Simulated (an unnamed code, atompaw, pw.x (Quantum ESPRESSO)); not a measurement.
## Equation-of-state test of one PAW (atompaw) potential (tungsten (W))

```json
{
  "Element": "W (Z = 74)",
  "Generator": "atompaw 4.2.0.5",
  "Type": "PAW",
  "Functional": "PBE",
  "Relativity": "scalar-relativistic",
  "Frozen core": "[Kr] 4d10 4f14",
  "Valence charge": "14",
  "Reference configuration": "5s2 5p6 5d4.5 6s1.5 6p0",
  "Partial waves": "5s (bound); 6s (bound); 5p (bound); 6p (bound, empty); 5d (bound); 5d channel at 0.6 Ry",
  "Local potential": "ultrasoft scheme with l = 3 at 0 Ry, radius 1.90 bohr",
  "Core correction": "smooth core density matched at 1.80 bohr",
  "Augmentation charge": "besselshape compensation charge, radius 2.04 bohr; PAW radius 2.68 bohr; waves and projectors: bloechl"
}
```

Crystal test: fcc W in pw.x 7.5, no spin, 14³ k-points, Fermi–Dirac smearing 0.01 Ry, cutoffs 45/450 Ry. The reference is all-electron LAPW (unnamed code) with the same functional, mesh and smearing; V0 and B0 come from Birch–Murnaghan fits to the pressures at five volumes. Errors are pseudo minus all-electron; Δ is the rms difference of the E(V) curves that follow from these fits, minima aligned, over ±6 % about the mean V0. Mesh and smearing are coarse, so the numbers serve the comparison and aren't converged zero-temperature values; the lattice is a test structure that the element need not adopt.

All-electron: a0 = 4.039 Å (V0 = 16.47 Å³/atom), B0 = 280.9 GPa.

Question: How far does the potential miss the all-electron equation of state?

Answer: mean pressure error (GPa): -0.53; a0 (Å): 4.037; a0 error (%): -0.06; B0 error (%): +0.6; Δ (meV/atom): 1.9.

```csv
V (Å³/atom),P all-electron (GPa),P pseudo (GPa)
15.654,15.90,15.36
16.066,7.42,6.88
16.478,-0.06,-0.59
16.890,-6.66,-7.18
17.302,-12.47,-12.98
```

Question: At the middle volume, how do free energy and pressure move when the wave cutoff is lowered (ecutrho held at 450 Ry)?

Answer:

```json
{"cutoff (Ry)": "20", "shift of F (meV/atom)": "+521.0", "shift of P (GPa)": "-27.07"}
{"cutoff (Ry)": "27", "shift of F (meV/atom)": "+38.9", "shift of P (GPa)": "-2.43"}
{"cutoff (Ry)": "36", "shift of F (meV/atom)": "+2.6", "shift of P (GPa)": "-0.15"}
```

The run at the middle volume (104 k-points, 7 iterations) took about 12 s on one core of a shared host (Intel(R) Xeon(R) Platinum 8488C, 96 threads, 372 GiB, load 33).
